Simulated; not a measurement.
KI built on the zincblende prototype, relaxed with r2SCAN. The symmetry is F-43m (No. 216, cubic); a = 7.932 Å in the conventional setting, 62.38 Å³ an atom. K has 4 I at 3.43 Å; I has 4 K at 3.43 Å.

The axes x, y and z are those of this cell:
```
K I
1.0
     0.00000    3.96589    3.96589
     3.96589    0.00000    3.96589
     3.96589    3.96589    0.00000
K I
1 1
Direct
  0.00000 0.00000 0.00000
  0.25000 0.25000 0.25000
```

Unstrained: With PBE the valence top lies at Γ–K (0.39 of the way from Γ) and the conduction bottom at Γ, 3.931 eV higher; the smallest vertical gap, at Γ, is 3.934 eV. Least and direct gap differ so little that the kind isn't settled. The r2SCAN gap is indirect, 4.472 eV (Γ–K (0.39 of the way from Γ) to Γ), below the direct gap of 4.476 eV at Γ. Least and direct gap differ so little that the kind isn't settled. The HSE06 gap is indirect, 4.880 eV (Γ–K (0.39 of the way from Γ) to Γ), below the direct gap of 4.882 eV at Γ. Least and direct gap differ so little that the kind isn't settled. Meshes: PBE 6×6×6, r2SCAN 6×6×6, HSE06 4×4×4. Strains are changes of length per length, and xy shears are angles. After each strain the atoms were relaxed again with r2SCAN within the symmetry that the strain leaves, so tilts or polar shifts that break it weren't tested; points keep the names that they have in the unstrained zone. The cell comes from a prototype generator: it can be a known phase or a hypothetical one. Spin polarisation is off.

(1) Estimate what isotropic -2.0 % on every length does to the gap.

(2) For epitaxial +1.0 % in the xy plane, how far does the free direction move, and what happens to the gap?

(3) Estimate what epitaxial -2.5 % in the xy plane, free normal strain +4.50 % does to the gap.

(4) Estimate what xy shear, engineering strain (angle) -5.0 % does to the gap.

(5) Order the strained cells by their HSE06 gap, smallest first.
A. xy shear, engineering strain (angle) -5.0 %
B. epitaxial -2.5 % in the xy plane
C. isotropic -2.0 % on every length

## Answers

(1) PBE: the gap goes from 3.931 to 4.028 eV (+0.097 eV); the edges go from Γ–K (0.39) → Γ to Γ–K (0.44) → Γ. r2SCAN: the gap goes from 4.472 to 4.555 eV (+0.083 eV); the edges go from Γ–K (0.39) → Γ to Γ–K (0.44) → Γ. HSE06: the gap goes from 4.880 to 4.984 eV (+0.104 eV); the edges go from Γ–K (0.39) → Γ to Γ–K (0.44) → Γ. The r2SCAN energy rises by 6.0 meV an atom.

(2) The normal strain at zero normal stress is -1.96 %, 1.96 of the in-plane strain with the sign turned. PBE: the gap goes from 3.931 to 3.922 eV (-0.009 eV); least and direct gap lie within 0.04 eV, so its kind isn't settled. r2SCAN: the gap goes from 4.472 to 4.463 eV (-0.009 eV); least and direct gap lie within 0.04 eV, so its kind isn't settled.

(3) PBE: the gap goes from 3.931 to 3.899 eV (-0.032 eV); the edges go from Γ–K (0.39) → Γ to (0.208, 0.208, 0.427) → Γ. r2SCAN: the gap goes from 4.472 to 4.439 eV (-0.033 eV); the edges go from Γ–K (0.39) → Γ to (0.208, 0.208, 0.427) → Γ. HSE06: the gap goes from 4.880 to 4.849 eV (-0.031 eV); the edges go from Γ–K (0.39) → Γ to (0.208, 0.208, 0.427) → Γ. The r2SCAN energy rises by 0.3 meV an atom.

(4) PBE: the gap goes from 3.931 to 3.883 eV (-0.048 eV); the edges go from Γ–K (0.39) → Γ to Γ–K (0.25) → Γ. r2SCAN: the gap goes from 4.472 to 4.423 eV (-0.049 eV); the edges go from Γ–K (0.39) → Γ to Γ–K (0.25) → Γ. HSE06: the gap goes from 4.880 to 4.830 eV (-0.050 eV); least and direct gap lie within 0.04 eV, so its kind isn't settled. The r2SCAN energy rises by 0.6 meV an atom.

(5) A (4.83 eV), B (4.85 eV), C (4.98 eV).

Spin-orbit coupling is left out, which matters wherever the heavy atoms make up the band edges.

Where an edge lies off the special points, it is a point of the mesh or the k point where a search put PBE's edge or least direct gap, reused for the other functionals, whose own edges may lie a little apart.

Coordinates of k points refer to the reciprocal vectors of the primitive cell of the runs.

The meshes of the hybrids are coarse, so their gaps aren't converged to the digits shown.

Wall-clock times with 2 atoms in the input: PBE single point (5 runs), 5.1 to 12 s each; r2SCAN single point (5 runs), 11 to 25 s each; HSE06 single point (4 runs), 95 s to 2.9 min each. They ran on 2 threads of Arm Neoverse N1. Launch command: `dft run input.yaml --threads 2 --pin off --max-ram 2211MiB --backend cpu --events-out ev --progress --plain --runs-dir out`. Each time covers all that its run computed. The hosts were shared, and the program was a development build.
